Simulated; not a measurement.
# P started on a Se site in wurtzite CdSe, 96 atoms, charge −1

All numbers come from an electronic-structure code (PAW, plane waves, no spin–orbit coupling) at the single k point (¼, ¼, ¼) without its symmetry partners. The atoms were relaxed with PBEsol in a fixed cell; other functionals are single points on those atoms unless said otherwise. The valence top and gap of the host come from its small cell on a dense mesh, with the band extrema sought between the mesh points, lined up by the mean potential, PBEsol gap 0.54 eV, HSE06 gap 1.61 eV. The charge correction uses an assumed dielectric constant of 9.5.

Cell: a = 12.907 Å, b = 14.903 Å, c = 14.042 Å, α = 90.00°, β = 90.00°, γ = 90.00°.

Nearest atoms after relaxation, from the placed atom (for vacancies from the middle of the vacant sites): Cd at 2.46 Å, Cd at 2.46 Å, Cd at 2.47 Å, Cd at 2.47 Å.

Chemical potentials μ are those of reference phases of the elements at zero temperature by the same functional (the usual solids, diamond for C, grey Sn, and the molecules H2, N2, O2, F2, Cl2, Br2 and S8).

```csv
functional,E(defect) − E(host) − Σ nμ + q·E_VBM (eV),monopole (eV),alignment (eV),formation energy at E_F = VBM (eV),moment (μB),"wall time, shared host"
PBEsol,2.13,0.15,0.01,2.29,0 (no spin),16 s on NVIDIA GB300 (relaxation)
```

Estimate the formation energy and moment that HSE06 gives on these atoms.

3.05 eV at E_F = VBM (2.88 eV before the monopole term 0.15 eV and the alignment 0.02 eV), moment 0 (no spin).

HSE06 one-electron levels near the gap (the ten most localised at most), from the host's valence top, not corrected for the charge's images:

| level (eV) | spin | filling | atoms sharing it | element of the atom with most weight |
| --- | --- | --- | --- | --- |
| -0.29 | both | 2.00 | 51.5 | spread |
| -0.06 | both | 2.00 | 8.2 | P |
| 0.02 | both | 2.00 | 12.2 | P |
| 0.08 | both | 2.00 | 13.1 | P |

All elements are taken at their own reference at once; growth conditions shift these energies, within the limits that competing phases set.

One k point and a cell of this size can leave errors of several tenths of an eV in such numbers.
